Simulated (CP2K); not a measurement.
The system is CrN.

```
Cr N
1.0
     2.50869    0.00000    0.00000
     0.00000    2.50869    0.00000
     0.00000    0.00000    2.50869
Cr N
1 1
Direct
  0.50000 0.50000 0.50000
  0.00000 0.00000 0.00000
```

The cell was built by a generator and needn't be a form met in nature.

Base run:

* Program: CP2K 2026.2
* Functional: PBE
* Potentials or basis: GTH_POTENTIALS Cr GTH-PBE-q14; POTENTIAL_UZH N GTH-PBE-q5; TZVP-MOLOPT-SR-GTH, TZVP-MOLOPT-PBE-GTH basis
* Density cutoff: 9184 eV
* k mesh: 11 × 11 × 11
* Occupations: fermi-dirac, width 0.05 eV
* Spin: collinear spin, ferromagnetic start
* Starting moments: [3.0, 0.0] μB

Its results: band gap on the k mesh none (metal or under the smearing width); pressure 1.7 GPa; net moment 0.95 μB per cell; site moments Cr +1.22; N -0.27 μB.

Problem. The run is repeated on the same cell with these changes: functional from PBE to LDA. What comes out?

Solution. Band gap on the k mesh none (metal or under the smearing width); pressure -17.6 GPa; net moment 0.88 μB per cell; site moments Cr +1.04; N -0.16 μB.

LDA binds more tightly than PBE, so the same cell stands under less pressure.

Caveats: the basis of atomic orbitals isn't converged, which shifts pressures, moduli and gaps; a cell with one magnetic atom can't hold antiferromagnetic order, which such compounds often take; the potentials were made for another functional, which shifts forces and pressure (some runs).

Not every run made on this cell is shown here.

Time and hardware: of two timed runs behind this (inputs of 2 atoms), the shorter needed 4.9 min of wall time and the longer 5.7 min, on one thread of Arm Neoverse V1. Launch command: `OMP_NUM_THREADS=1 cp2k.psmp -i crn_charges.inp -o crn_charges.out`. The hosts were shared with other jobs, which can slow a run.
